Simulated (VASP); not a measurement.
# BAs: transport in the constant relaxation-time approximation

BAs, F-43m (no. 216), 2 atoms in the cell. PBEsol, Boltzmann transport, constant relaxation time; PAW potentials As, B (PBE set).

Dense mesh (KPOINTS_ELPH): 31 × 31 × 31.

## Input

INCAR:
```
SYSTEM = BAs
ALGO = Normal
EDIFF = 1E-8
EFERMI = MIDGAP
ELPH_FERMI_NEDOS = 5001
ELPH_ISMEAR = -24
ELPH_MODE = TRANSPORT
ELPH_NBANDS = 20
ELPH_SCATTERING_APPROX = CRTA
ELPH_SELFEN_CARRIER_DEN = -1e20 -1e19 -1e18 -1e17 1e17 1e18 1e19 1e20
ELPH_SELFEN_TEMPS = 200 300 400 600 800
ENCUT = 520
GGA = PS
ISMEAR = 0
KPAR = 4
LASPH = .TRUE.
LCHARG = .FALSE.
LREAL = .FALSE.
LWAVE = .FALSE.
NELM = 100
PREC = Accurate
SIGMA = 0.01
TRANSPORT_NEDOS = 5001
TRANSPORT_RELAXATION_TIME = 1E-14
```

KPOINTS:
```
Automatic mesh
0
Gamma
  13 13 13
  0 0 0
```

KPOINTS_ELPH:
```
Automatic mesh
0
Gamma
  31 31 31
  0 0 0
```

POSCAR:
```
BAs
1.0
    0.0000000000      2.3885000000      2.3885000000
    2.3885000000      0.0000000000      2.3885000000
    2.3885000000      2.3885000000      0.0000000000
As B
1 1
Direct
    0.7500000000      0.7500000000      0.7500000000
    0.0000000000      0.0000000000      0.0000000000
```

Commands:
```
cat potpaw_PBE.64/As/POTCAR potpaw_PBE.64/B/POTCAR > POTCAR
mpirun -np 4 vasp_std > vasp.out
```

## Result

- Electron mobility at 300 K (cm^2/(V s)): 89
- Hole mobility at 300 K (cm^2/(V s)): 85
- Electrons less holes for that mobility (10^18 cm^-3): 0.10
- Holes less electrons for that mobility (10^18 cm^-3): 0.10
- Seebeck coefficient under electron doping at 300 K (uV/K): -693
- Seebeck coefficient under hole doping at 300 K (uV/K): 667

Transport by carrier density, chemical potential or approximation:

| approximation | T (K) | electrons less holes (cm^-3) | conductivity (S/m) | mobility (cm^2/(V s)) | Seebeck (uV/K) |
|---|---|---|---|---|---|
| CRTA | 300 | -1.00e+20 | 1.12e+05 | 70.1 | 113.5 |
| CRTA | 300 | -1.00e+19 | 1.32e+04 | 82.2 | 276.7 |
| CRTA | 300 | -1.00e+18 | 1.36e+03 | 84.9 | 468.9 |
| CRTA | 300 | -1.00e+17 | 136 | 85.2 | 666.6 |
| CRTA | 300 | 1.00e+17 | 143 | 89 | -692.8 |
| CRTA | 300 | 1.00e+18 | 1.42e+03 | 88.8 | -494.8 |
| CRTA | 300 | 1.00e+19 | 1.4e+04 | 87.3 | -300.2 |
| CRTA | 300 | 1.00e+20 | 1.21e+05 | 75.7 | -126.3 |

Limits: Conductivity, mobility and heat conductivity scale with the typed relaxation time, here the same at all temperatures, so the change of scattering with temperature is missing; mobilities and Seebeck coefficients hold at a net 1e+17 electrons or 1e+17 holes per cm3, the lowest densities typed.

VASP 6.6.1 took 100 s on 4 cores (Intel Xeon Platinum 8259CL @ 2.50GHz (Skylake/Cascade Lake)), a shared host.
